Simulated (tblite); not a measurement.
## LaBi: one setting at a time in tblite

Simulated with tblite 0.8.0. This is a test of settings. The cell was built from a prototype and was relaxed with r2SCAN in plane waves (unnamed code). Not every such cell is a known phase. All runs are without spin polarisation.

It is hexagonal, P6_3/mmc (No. 194); a = 5.640 Å, c = 6.594 Å in the conventional setting, 45.41 Å³ an atom. La has 5 Bi at 3.26–3.30 Å; Bi has 5 La at 3.26–3.30 Å.

The base run uses GFN1-xTB on a cluster of 32 atoms.

```python
import json
from ase import Atoms
from ase.build import make_supercell
from ase.units import Bohr, GPa, Hartree
from tblite.interface import Calculator

atoms = Atoms(['La', 'La', 'Bi', 'Bi'],
              cell=[[5.639687, 0.0, 0.0], [-2.819843, 4.884112, 0.0], [0.0, 0.0, 6.593948]],
              scaled_positions=[[0.333333, 0.666667, -0.0625], [0.666667, 0.333333, 0.4375], [0.333333, 0.666667, 0.4375], [0.666667, 0.333333, 0.9375]],
              pbc=True)
cluster = make_supercell(atoms, [[2, 0, 0], [0, 2, 0], [0, 0, 2]])
calc = Calculator('GFN1-xTB', cluster.numbers, cluster.positions / Bohr, lattice=cluster.cell[:] / Bohr, periodic=cluster.pbc)
calc.set('temperature', 0.02 / Hartree)
calc.set('max-iter', 150)
res = calc.singlepoint()
levels = res.get('orbital-energies') * Hartree
nv = round(res.get('orbital-occupations').sum() / 2)
cells = len(cluster) // len(atoms)
out = {'energy_per_cell': res.get('energy') * Hartree / cells, 'homo': levels[nv - 1], 'lumo': levels[nv],
       'stress': (-res.get('virial') * Hartree / cluster.get_volume() / GPa).tolist(), 'charges': res.get('charges')[:len(atoms)].tolist(), 'electrons': 2 * nv / cells}
json.dump(out, open('results.json', 'w'))
for key, value in out.items():
    print(key, value)
```

Command: `python run.py`. It took 1.1 s on 1 thread of Arm Neoverse V2, on a shared host, peak memory 0.098 GiB.

It converged with a level spacing of 0.01 eV, too small to call a gap and a pressure of 2.79 GPa (positive in compression). xTB was fitted to molecules, so gaps, charges and pressures of solids can be far off.

Each further run moved one setting: accuracy (scale of the thresholds); temperature (electronic temperature in eV); method (Hamiltonian); max-iter (limit on cycles); cluster (size of the cluster in conventional cells). Changes are from the base run, which isn't itself converged in every setting; energies of another Hamiltonian, functional, basis or charge aren't compared, and those at a high electronic temperature are mostly its entropy term.

```tsv
setting	how it ended	gap change (eV)	energy change (meV/atom)	pressure change (GPa)	time (s)
accuracy = 10.0	converged	0.00	0.0	0.00	0.96
temperature = 0.3	converged	-0.01	-506.3	0.42	0.96
method = IPEA1-xTB	converged	-0.01	–	-1.06	0.99
max-iter = 2 (poor on purpose)	not converged	–	–	–	0.9
cluster = 1x1x1 (poor on purpose)	converged	-0.01	1496.5	6.26	0.56
cluster = 3x3x3	not converged	–	–	–	21
```

accuracy = 10.0 changes nothing that matters here. With max-iter = 2 the cycle ended unconverged. With cluster = 3x3x3 the cycle ended unconverged.

The end of the log, shortened, for max-iter = 2:

```
------------------------------------------------------------
  cycle        total energy    energy error   density error
------------------------------------------------------------
      1     -43.88652953922  -4.3638570E+01   1.1794738E+00
      2     -42.14003130453   1.7464982E+00   1.6115399E+00
------------------------------------------------------------
 total:                                   0.410 sec
tblite.exceptions.TBLiteRuntimeError: SCF not converged in 2 cycles
```

Spin-orbit coupling is left out; in compounds of Pb, Bi, Tl or Hg it can lower a gap by up to about 1 eV, split its edges or invert the bands.
